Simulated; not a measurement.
Computed with DFT PBE, scalar-relativistic, plane waves, PAW. Settings: cutoff 420 eV, Γ-centred meshes spaced at most about 0.3 Å⁻¹, and about 0.25 Å⁻¹ or finer for metals (2π included), Gaussian smearing. No spin polarisation.

These are static total energies at zero pressure.

Compare these two cells of Sn3Br, each relaxed at this level.

A.

```xyz
4
Lattice="6.4812 0.0000 0.0000 -3.2406 5.6129 0.0000 0.0000 0.0000 3.2551" Properties=species:S:1:pos:R:3 pbc="T T T"
Sn    3.2406    0.0000    0.0000
Sn   -1.6203    2.8064    0.0000
Sn    1.6203    2.8064    0.0000
Br    0.0000    0.0000    0.0000
```

B.

```xyz
4
Lattice="4.8541 0.0000 0.0000 0.0000 4.8541 0.0000 0.0000 0.0000 4.8541" Properties=species:S:1:pos:R:3 pbc="T T T"
Sn    0.0000    2.4271    2.4271
Sn    2.4271    2.4271    0.0000
Sn    2.4271    0.0000    2.4271
Br    0.0000    0.0000    0.0000
```

Question: Which form is favoured at zero pressure, and by what margin per atom?

Answer: A is lower, by 122 meV/atom. A has space group P6/mmm (No. 191), 29.6 Å³/atom and no gap on its mesh; B has space group Pm-3m (No. 221), 28.6 Å³/atom and no gap. Counting Sn atoms around Br (those within 1.25 times the shortest such distance or 1.15 times the sum of covalent radii; the shortest distance is added where it is long for a bond), A has Br 6 from 3.2 Å and B has Br 12 from 3.4 Å. The lower one is the more open, so pressure narrows the difference. Both come from invented guesses.

In P6/mmm, Pm-3m an odd number of electrons in the primitive cell allows no gap without spin; a larger cell or a magnetic state could open one. Cells relaxed within their symmetry can be saddle points.
